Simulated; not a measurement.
**Structure optimisation: manganese, bcc**

These are results of an electronic-structure code, DFT, PBE, plane waves (420 eV) with PAW, scalar-relativistic, not measurements.

k-point mesh 11×11×11, Fermi-Dirac smearing 0.05 eV, starting moments 3.00, -3.00 μB. Cell and atoms relax.

Starting structure:

```yaml
crystal:
  lattice:
    - [2.8642879297, 0.0, 0.0]
    - [0.0, 2.8642879297, 0.0]
    - [0.0, 0.0, 2.8642879297]
  atoms:
    - { symbol: Mn, position: [0.0, 0.0, 0.0], spin: 3.0 }
    - { symbol: Mn, position: [0.5, 0.5, 0.5], spin: -3.0 }
hamiltonian:
  xc: pbe
  pseudopotentials:
    kind: paw
    paw:
      Mn: "pseudopotentials/Mn.paw"
basis:
  ecutwfc: 420
  fft_grid_basis: typed
kpoints:
  mp_grid: { grid: [11, 11, 11], shift: [0, 0, 0] }
magnetization:
  spin_polarized: true
scf:
  occupations: { method: fermi_dirac, width: 0.05 }
relax:
  max_steps: 60
  f_tol: 0.01
  cell: {}
output:
  write_density: true
  write_potential: true
  elf: true
  volumetric_format: npy
```

Question: The pressure at the start is -0.3 GPa. By how much does the volume change?

Answer: From 11.75 to 10.78 Å³ per atom, -8.3 %. The final cell has a = 2.783 Å.

Question: How much energy does the relaxation gain?

Answer: 74.2 meV per atom.

Path of the relaxation (the plane waves are chosen anew near the end, which can shift the energy a little):

```tsv
step	E − E(final) (meV/atom)	V (Å³/atom)	P (GPa)	max force (eV/Å)
0	74.19	11.750	-0.34	0.000
1	74.16	11.736	-0.34	0.000
2	3.77	11.006	-5.54	0.000
3	-0.13	10.825	-1.19	0.000
4	-0.33	10.777	0.04	0.000
5	0.00	10.777	0.05	0.000
```

Question: Which magnetic state does it end in?

Answer: non-magnetic.

Time and hardware: the PBE relaxation behind this (2 atoms in its input) took 29 s of wall time on one thread of Intel Xeon Platinum 8259CL (Skylake/Cascade Lake). Command: `dft run input.yaml --threads 1 --pin off --max-ram 3584MiB --backend cpu --events-out ev --progress --plain --runs-dir out`. The host was shared, and the program was a development build.
